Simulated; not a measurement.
Is this B₂O₃ structure stable?

The cell was found from a structure generator's guess, not taken from experiment.

Theory: DFT PBE, scalar-relativistic, plane waves, PAW. Cutoff 420 eV, Γ-centred 6×6×6 mesh (10-atom cell), Gaussian smearing of 0.02 eV, no spin polarisation.

```
CELL_PARAMETERS angstrom
-3.45553 3.45553 3.45553
3.45553 -3.45553 3.45553
3.45553 3.45553 -3.45553
ATOMIC_POSITIONS crystal
B 0.68622 0.68622 0.68622
B 0.00000 0.81378 0.50000
B 0.50000 0.00000 0.81378
B 0.81378 0.50000 0.00000
O 0.76483 0.75000 0.51483
O 0.51483 0.76483 0.75000
O 0.75000 0.51483 0.76483
O 0.25000 0.98517 0.73517
O 0.98517 0.73517 0.25000
O 0.73517 0.25000 0.98517
```

The zero of energy is the elements' standard structures at the same level (O₂ as a molecule); no fitted shifts are applied.

Problem. These tests were run: energy against the elements; phonons on a 2×2×2 q mesh; elastic tensor. What do they show?

Solution.

```tsv
test	result
energy against the elements	−2.368 eV/atom
phonons on a 2×2×2 q mesh	no imaginary mode on the mesh, but the interpolation dips to 18i cm⁻¹ between its points
elastic tensor	least eigenvalue 4 GPa
```

It fails none of these tests outright. Other phases of the system weren't compared here, so this isn't yet thermodynamic stability. Undecided within the accuracy: phonons on a 2×2×2 q mesh.

The run for the phonons used a 6×6×6 k mesh. The run for the elastic tensor used a 6×6×6 k mesh.

Wall times, where recorded: PBE single point (10 atoms), 0.84 s; PBE cell relaxation (10 atoms), 14 s; PBE elastic-constant run (10 atoms), 3 min; PBE phonon run, 6.3 min. They ran on 4 threads of Arm Neoverse V2. Launch command: `dft run input.yaml --threads 4 --pin off --max-ram 8192MiB --backend cpu --events-out ev --progress --plain --runs-dir out`. Each time covers all that its run computed. The hosts were shared with other jobs. The program was a development build.
